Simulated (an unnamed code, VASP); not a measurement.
BeTe: VASP beside the unnamed code

The input INCAR:

```
PREC     = Accurate       # precision mode
ENCUT    = 520            # plane-wave cutoff, eV
EDIFF    = 1E-6           # SCF threshold, eV
ISMEAR   = -1             # smearing method
SIGMA    = 0.1            # smearing width, eV
LREAL    = F              # projectors in reciprocal space
LASPH    = T              # aspherical terms in the spheres
NELM     = 150            # most SCF steps
ALGO     = Fast           # electronic algorithm
ISIF     = 2              # what is computed and relaxed
LWAVE    = F              # write WAVECAR
LCHARG   = F              # write CHGCAR
MAGMOM   = 0 0 0 0 0 0    # initial moments
LORBIT   = 11             # projections on sites
LSORBIT  = T              # spin-orbit coupling
GGA_COMPAT= F            
LORBMOM  = T            
GGA      = PE             # functional
NBANDS   = 20             # bands
```

File KPOINTS:

```
regular mesh
0
Gamma
  8 8 8
```

The input POSCAR:

```
BeTe
1.0
    0.0000000000      2.7341970000      2.7341970000
    2.7341970000      0.0000000000      2.7341970000
    2.7341970000      2.7341970000      0.0000000000
Be Te
1 1
Direct
    0.0000000000      0.0000000000      0.0000000000
    0.2500000000      0.2500000000      0.2500000000
```

Input for the unnamed code:

```yaml
crystal:
  lattice:
    - [0.0, 2.734197, 2.734197]
    - [2.734197, 0.0, 2.734197]
    - [2.734197, 2.734197, 0.0]
  atoms:
    - { symbol: Be, position: [0.0, 0.0, 0.0] }
    - { symbol: Te, position: [0.25, 0.25, 0.25] }
  symmetry: { tolerance: 0.0003 }
kpoints:
  mp_grid: { grid: [8, 8, 8], shift: [0, 0, 0] }
  band_path:
    path:
      - [0.0, 0.0, 0.0]
      - [-0.5, -0.5, 0.0]
      - [-0.375, -0.375, 0.25]
      - [-0.375, 0.0, 0.375]
      - [0.0, 0.0, 0.0]
      - [0.0, 0.0, 0.5]
      - [-0.5, -0.25, 0.25]
      - [-0.5, -0.5, 0.0]
    npoints: 8
magnetization:
  noncollinear: true
  spin_orbit: true
scf:
  occupations: { method: fermi_dirac }
  lower_state_search: "off"
  max_iter: 200
hamiltonian:
  pseudopotentials: { kind: paw_fr }
  xc: pbe
basis:
  ecutwfc: 420
  fft_grid_basis: typed
output:
  forces: true
  stress: true
  eigenvalues: true
  bader: true
  populations: true
  elf: true
  write_potential: true
  volumetric_format: npy
  dos:
    e_range: [-12, 8]
    de: 0.05
    projected: { site_lists: { Be: [Be], Te: [Te] } }
    method: { smearing: { sigma: 0.1, scheme: gaussian } }
checkpoint:
  read: saved_state
```

The cell was built by a generator and needn't be a form met in nature.

Alike in both runs: task single point; functional PBE; k mesh 8 × 8 × 8; non-collinear spin, spin-orbit coupling.

|  | VASP | unnamed code |
| --- | --- | --- |
| version | VASP 6.6.1 | unnamed code |
| potentials or method | VASP PAW PBE potentials, release 64 (Be, Te) | PAW plane waves |
| plane-wave cutoff (eV) | 520 | 420 |
| occupations | fermi-dirac, width 0.1 eV | fermi-dirac |
| valence electrons in the cell | 8 | 18 |

VASP gave:

* pressure (GPa): 7.6
* net moment per atom (μB): 0.00

Problem. Estimate the unnamed code's values.

Solution. Pressure (GPa): 7.3; net moment per atom (μB): 0.00.

The two sets of potentials don't hold the same shells in valence.
